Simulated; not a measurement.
**LaSi2 (110): surface energy and levels**

The task, for LaSi2: compute energy, relaxation and work function or band edges of the (110) face.

Computed with an electronic-structure code (DFT PBE, scalar-relativistic, plane waves, PAW, unless a step's input says otherwise).

2 further runs of the same task are left out: 2 set aside as unsound or not needed.

## Step 1: Starting point

Symmetry: I4_1/amd, No. 141, tetragonal system. Conventional cell: a = 4.331 Å, b = 4.331 Å, c = 13.911 Å, α = 90.00°, β = 90.00°, γ = 90.00°. La (site symmetry -4m2) has 12 Si at 3.16 to 3.28 Å as nearest neighbours. Around Si (site symmetry 2mm) lie 3 Si at 2.36 to 2.44 Å and 6 La at 3.16 to 3.28 Å.

Coordinates:

```
La Si
1.0
    -2.16561    2.16561    6.95535
     2.16561   -2.16561    6.95535
     2.16561    2.16561   -6.95535
La Si
2 4
Direct
  0.00000 0.00000 0.00000
  0.75000 0.25000 0.50000
  0.41520 0.41520 0.00000
  0.16520 0.66520 0.50000
  0.33480 0.83480 0.50000
  0.58480 0.58480 0.00000
```

It is the result of an earlier relaxation at this level (volume 21.75 Å³/atom; gap on the mesh: none (metal)).

## Step 2: The bulk in the cell of the plane

Input file input.yaml:

```yaml
crystal:
  lattice:
    - [6.1252768489, 0.0, 0.0]
    - [-3.0626384244, 6.9553543047, 0.0]
    - [3.0626384244, 0.0, 3.0626384244]
  atoms:
    - { symbol: La, position: [0.0, 0.0, 0.0] }
    - { symbol: La, position: [0.25, 0.5, 0.5] }
    - { symbol: Si, position: [0.5848037501, 0.1696075001, 0.0] }
    - { symbol: Si, position: [0.8348037501, 0.6696075001, 0.5] }
    - { symbol: Si, position: [0.6651962499, 0.3303924999, 0.5] }
    - { symbol: Si, position: [0.4151962499, 0.8303924999, 0.0] }
basis:
  ecutwfc: 420
kpoints:
  mp_grid: { grid: [6, 5, 11] }
hamiltonian:
  xc: pbe
scf:
  occupations: { method: gaussian, width: 0.1 }
output:
  forces: true
  stress: true
  eigenvalues: true
```

The run is started by

```bash
> dft run input.yaml --threads 4 --pin off --max-ram 10240MiB --backend cpu --events-out ev --progress --plain --runs-dir out
```

What it wrote, cut to the lines that bear on the results:

```text
[...]
SCF converged after 6 iterations
Free energy (F): -15047.421683 eV
[...]
E sigma→0 (E₀):  -15047.412947 eV
Entropy (-TS):   -0.017472 eV (-2.912 meV/atom)
Fermi energy:    10.896397 eV
[...]
--- Forces (eV/Å), atoms counted from 1 ---
  atom   1  La     0.00605818    -0.01989857    -0.00900722
  atom   2  La    -0.00605818     0.01989857     0.00900722
  atom   3  Si    -0.00083515    -0.01942220    -0.00682065
  atom   4  Si    -0.00221692     0.00760167     0.00810493
  atom   5  Si     0.00083515     0.01942220     0.00682065
  atom   6  Si     0.00221692    -0.00760167    -0.00810493
[...]
--- Stress (GPa, compression-positive) ---
       -0.091070      -0.006562      -0.058858
       -0.006562       0.395195       0.010576
       -0.058858       0.010576      -0.001005
  P = ⅓ Tr σ = 0.1010 GPa (1.010 kbar)
--- Band table (eV; the first three rows and the last of 166) ---
  k-point 0: bands = ["-21.6694", "-21.6175", "-5.8707", "-5.3841", "-5.3829", "-5.3634", "-5.3620", "-5.2130", "-0.3928", "2.2491", "2.7218", "7.3156", "7.3251", "8.1080", "8.2476", "8.5731", "8.5804", "9.8832", "10.1538", "10.9267", "11.5658", "12.0372", "12.0376", "12.1716", "12.1728"]
[...]
```

Run time: 9.1 s. Hardware: 4 threads of Arm Neoverse V1, shared host; peak memory 0.76 GiB.

Bulk reference and slab share their plane, in-plane mesh and smearing. Its energy with the smearing taken to zero: -2507.9022 eV/atom.

## Step 3: Cutting the (110) slab

Planes are indexed in the bulk's conventional cell (I4_1/amd (No. 141)), a = 4.331 Å, b = 4.331 Å, c = 13.911 Å, α = 90.00°, β = 90.00°, γ = 90.00°.

Cut from the relaxed bulk: a (110) slab, 10.7 Å thick as cut, with 15 Å of vacuum; its outer planes are LaSi2 (top) and LaSi2 (bottom).

The slab as cut. Layers, bottom to top:

```
plane  atoms per cell  height over the lowest (Å)
    1           LaSi2                        0.00
    2           LaSi2                        1.53
    3           LaSi2                        3.06
    4           LaSi2                        4.59
    5           LaSi2                        6.13
    6           LaSi2                        7.66
    7           LaSi2                        9.19
    8           LaSi2                       10.72
```

(Part 1 of 3 ends here.)
